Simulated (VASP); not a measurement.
# A VASP 6.6.1 single-point calculation on GeSe

INCAR

```
ISMEAR = -1
NELECT = 24
NSW = 0
EDIFF = 1E-7
PREC = Accurate
SIGMA = 0.02
IBRION = -1
ISIF = 2
LWAVE = .FALSE.
LASPH = .TRUE.
LCHARG = .FALSE.
NBANDS = 17
ENCUT = 520
LREAL = .FALSE.
NELM = 66
GGA = PE
```

KPOINTS

```
KPOINTS created by Atomic Simulation Environment
0
Gamma
8 8 8
0 0 0
```

POSCAR

```
Ge Se
 1.0000000000000000
     0.0000000000000000    2.7265638485000001    2.7265638485000001
     2.7265638485000001    0.0000000000000000    2.7265638485000001
     2.7265638485000001    2.7265638485000001    0.0000000000000000
 Ge  Se
   1   1
Cartesian
  0.0000000000000000  0.0000000000000000  0.0000000000000000
  2.7265638485000001  2.7265638485000001  2.7265638485000001
```

The recommended PBE PAW datasets give the neutral cell 20 valence electrons.

Command

```
mpirun -np 1 vasp_std
```

OSZICAR

```
N       E                     dE             d eps       ncg     rms          rms(c)
DAV:   1     0.190075746305E+03    0.19008E+03   -0.12201E+04  1067   0.322E+03
DAV:   2     0.429068743372E+02   -0.14717E+03   -0.14404E+03  1090   0.539E+02
DAV:   3     0.261917441715E+02   -0.16715E+02   -0.16229E+02  1145   0.117E+02
DAV:   4     0.257562204681E+02   -0.43552E+00   -0.42737E+00  1132   0.182E+01
DAV:   5     0.257513835698E+02   -0.48369E-02   -0.48361E-02  1261   0.226E+00    0.129E+01
DAV:   6     0.241992651883E+02   -0.15521E+01   -0.42586E+00  1273   0.189E+01    0.615E+00
DAV:   7     0.242526166367E+02    0.53351E-01   -0.96440E-02  1223   0.345E+00    0.265E+00
DAV:   8     0.242684643059E+02    0.15848E-01   -0.13358E-02  1302   0.139E+00    0.249E-01
DAV:   9     0.242685566360E+02    0.92330E-04   -0.73804E-04  1261   0.313E-01    0.906E-02
DAV:  10     0.242685936264E+02    0.36990E-04   -0.17773E-04  1179   0.140E-01    0.154E-02
DAV:  11     0.242685931137E+02   -0.51273E-06   -0.13157E-05  1093   0.303E-02    0.134E-02
DAV:  12     0.242685938771E+02    0.76343E-06   -0.60031E-06  1431   0.299E-02    0.652E-03
DAV:  13     0.242685936199E+02   -0.25724E-06   -0.98276E-07  1339   0.184E-02    0.131E-03
DAV:  14     0.242685938092E+02    0.18928E-06   -0.44414E-08   594   0.226E-03    0.501E-04
DAV:  15     0.242685938247E+02    0.15481E-07   -0.11689E-08   573   0.108E-03
   1 F= 0.24268594E+02 E0= 0.24270119E+02  d E =-.305094E-02
```

It converged. Results: pressure 203.4 GPa.

Q: Find the fault in these files.

A: Wrong number of electrons. On sound settings PBE gives a gap of 0.46 eV on its mesh and a pressure of 8.4 GPa for the intended cell.

The VASP run behind this (2 atoms in its input) needed 19 s of wall time on one MPI rank of Intel Xeon Platinum 8488C. The host was shared, so the time is rough.
